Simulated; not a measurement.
# LaHg: pressure against volume per atom

All results are calculated. Density functional energy, stress (positive in compression), forces and moments (in spheres) of a cell at fixed atoms, energy at zero smearing over the elements' standard crystals or gases in the same functional; plane waves with PAW datasets, Gamma-centred k mesh.

Cell of the first row (space group Pm-3m, No. 221):
```
LaHg
1.0
      3.6938     0.0000     0.0000
      0.0000     3.6938     0.0000
      0.0000     0.0000     3.6938
La Hg
1 1
Direct
  0.00000 0.00000 0.00000
  0.50000 0.50000 0.50000
```

Settings of every row: functional PBE; dispersion none; spin none; wave cutoff 420 eV; k mesh 12x12x12; occupations gaussian; smearing width 0.15 eV.

Limits: no spin-orbit coupling, which can matter with elements this heavy; the cell comes from a prototype or a list of computed structures and needn't be the stable phase.

| row | volume per atom (Å³) | pressure (GPa) |
| --- | --- | --- |
| 1 | 25.199 | 12.87 |
| 2 | 27.805 | ? |
| 3 | 28.399 | 3.12 |
| 4 | 28.888 | 2.08 |
| 5 | 29.999 | 0.04 |
| 6 | 31.527 | -2.17 |
| 7 | 31.599 | -2.26 |
| 8 | 33.199 | -3.98 |
| 9 | 34.728 | -5.2 |

Question: what pressure should row 2 give?

Worked fit of pressure. Take u = (V_r/V)^(2/3) − 1 with V_r = 30.763 Å³ an atom, which is twice the finite (Eulerian) strain; such expansions in the strain, on which the Birch-Murnaghan equation of state is built, carry the rest volume and the bulk modulus. The shown rows have u = 0.14226, 0.05475, 0.04282, 0.01691, -0.01622, -0.01772, -0.04954, -0.07764. Least squares give pressure = −1.144 + 66.493 × u + 198.02 × u² + 190 × u³ GPa; a parabola predicts inner rows, each left out in turn, worse (root mean square 0.058 against 0.0035 GPa). All shown rows lie on it to the printed digit. The pressure vanishes at u = 0.0164, or V = 30.02 Å³ an atom, and there the bulk modulus at fixed shape and fractions is B = −V dP/dV = (2/3)(1 + u) dP/du = 49.6 GPa. The withheld row has u = 0.06972, so the fit gives −1.144 + 66.493 × (0.06972) + 198.02 × (0.06972)² + 190 × (0.06972)³ = 4.52 GPa.

The calculation gave 4.52 GPa. The fit meets it to the printed digit.

Cost: 9 timed runs behind this (PBE single point; inputs of 2 atoms) took 2.3 to 3.7 s of wall time each (median 2.7 s), on 2 threads of Arm Neoverse V1. Launch command: `dft run input.yaml --threads 2 --pin off --max-ram 5120MiB --backend cpu --events-out ev --progress --plain --runs-dir out`. The hosts were shared with other jobs. The program was a development build.
